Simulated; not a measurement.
**GdCu (CsCl type): exchange couplings and spin waves**

How strongly are the moments of GdCu (CsCl type) coupled, and at what temperature would they order?

Program: an electronic-structure code. Level of theory: DFT PBE+U (U_eff = 6 eV on Gd 4f), scalar-relativistic, plane waves, PAW. These are calculated values, not measurements.

1 further run of the same task is left out (it didn't finish).

## Step 1: The starting structure

It takes space group Pm-3m (No. 221, cubic). The conventional cell has a = 3.502 Å, b = 3.502 Å, c = 3.502 Å, α = 90.00°, β = 90.00°, γ = 90.00°. Around Gd (site symmetry m-3m) lie 8 Cu at 3.03 Å. Around Cu (site symmetry m-3m) lie 8 Gd at 3.03 Å.

As a file:

```cif
data_structure
_symmetry_space_group_name_H-M 'Pm-3m'
_symmetry_Int_Tables_number 221
_cell_length_a 3.5020
_cell_length_b 3.5020
_cell_length_c 3.5020
_cell_angle_alpha 90.000
_cell_angle_beta 90.000
_cell_angle_gamma 90.000
_cell_volume 42.95
loop_
_atom_site_label
_atom_site_type_symbol
_atom_site_symmetry_multiplicity
_atom_site_Wyckoff_symbol
_atom_site_fract_x
_atom_site_fract_y
_atom_site_fract_z
_atom_site_occupancy
Gd1 Gd 1 a 0.00000 0.00000 0.00000 1
Cu1 Cu 1 b 0.50000 0.50000 0.50000 1
```

The cell is the measured one, not relaxed. An earlier run on this cell at PBE+U (U_eff = 6 eV on Gd 4f) gave 0.90 GPa at 21.474 Å³/atom (8×8×8 mesh), a metal on this mesh, moments in the atoms' spheres Gd 7.11 μB.

## Step 2: Exchange couplings, spin waves and anisotropy by the force theorem

input.yaml

```yaml
crystal:
  lattice:
    - [3.5020015762, 0.0, 0.0]
    - [0.0, 3.5020015762, 0.0]
    - [0.0, 0.0, 3.5020015762]
  atoms:
    - { symbol: Gd, position: [0.0, 0.0, 0.0], spin: 7.82 }
    - { symbol: Cu, position: [0.5, 0.5, 0.5] }
basis:
  ecutwfc: 420
  ecutrho_ratio: 4
kpoints:
  mp_grid: { grid: [8, 8, 8] }
  band_path:
    path:
      - [[0.0, 0.0, 0.0], [0.0, 0.5, 0.0], [0.5, 0.5, 0.0], [0.0, 0.0, 0.0], [0.5, 0.5, 0.5], [0.0, 0.5, 0.0]]
      - [[0.5, 0.5, 0.5], [0.5, 0.5, 0.0]]
    npoints: 6
hamiltonian:
  xc: pbe
  hubbard: { sites: [{ species: Gd, l: f, u_eff: 6.0 }] }
scf:
  occupations: { method: gaussian, width: 0.05 }
  lower_state_search: "off"
output:
  forces: true
  stress: true
  eigenvalues: true
  populations: true
  hubbard: { sites: [{ species: Gd, l: f }] }
  eigenstates:
    nscf_kmesh: { grid: [8, 8, 8] }
    top_band: c42
    exchange_couplings: { magnetic: [{ site: 0 }] }
    magnetocrystalline_anisotropy: {}
magnetization:
  spin_polarized: true
checkpoint:
  read: start.run
  write: ck
  compress: false
  write_wavefunctions: false
  write_every: 100000
```

The run starts from a saved state of the same cell, the folder start.run.

Started as:

```
dft run input.yaml --threads 4 --pin off --max-ram 9216MiB --backend cpu --events-out ev --progress --plain --runs-dir out
```

What does the calculation give? Wanted: strongest shell; highest spin wave on the path; mean-field ordering temperature; anisotropy.

The runs gave:

| quantity | value |
| --- | --- |
| strongest shell | Gd–Gd at 4.95 Å, J = -0.743 meV × 12 |
| highest spin wave on the path | 2.6 meV |
| mean-field ordering temperature | 197 K at q = (0.00, -0.50, -0.50) |
| anisotropy | not resolved |

**Reading.** The shell that weighs most is Gd–Gd at 4.95 Å and favours opposed moments. A spin-wave branch goes negative, so this collinear order is unstable against turning the moments. Mean-field theory leaves out fluctuations and tends to put the ordering too high. The program gives no random-phase temperature (state not lowest). The couplings belong to the order typed, which need not be the compound's real one. The anisotropy, 0.0024 meV per cell, is smaller than its spread over meshes, so no easy axis is named. Open d and f shells can converge to several self-consistent states; these numbers belong to the ones reached here. Spin–orbit coupling enters the anisotropy alone, not the self-consistent state or the couplings.

Of two timed runs behind this (inputs of 2 atoms), the shorter took 1.4 s of wall time and the longer 31 s, on 4 threads of Intel Xeon 6975P-C (Granite Rapids). Among them: PBE+U single point, 1.4 s. The hosts were shared, so the times are rough. The program was a development build.
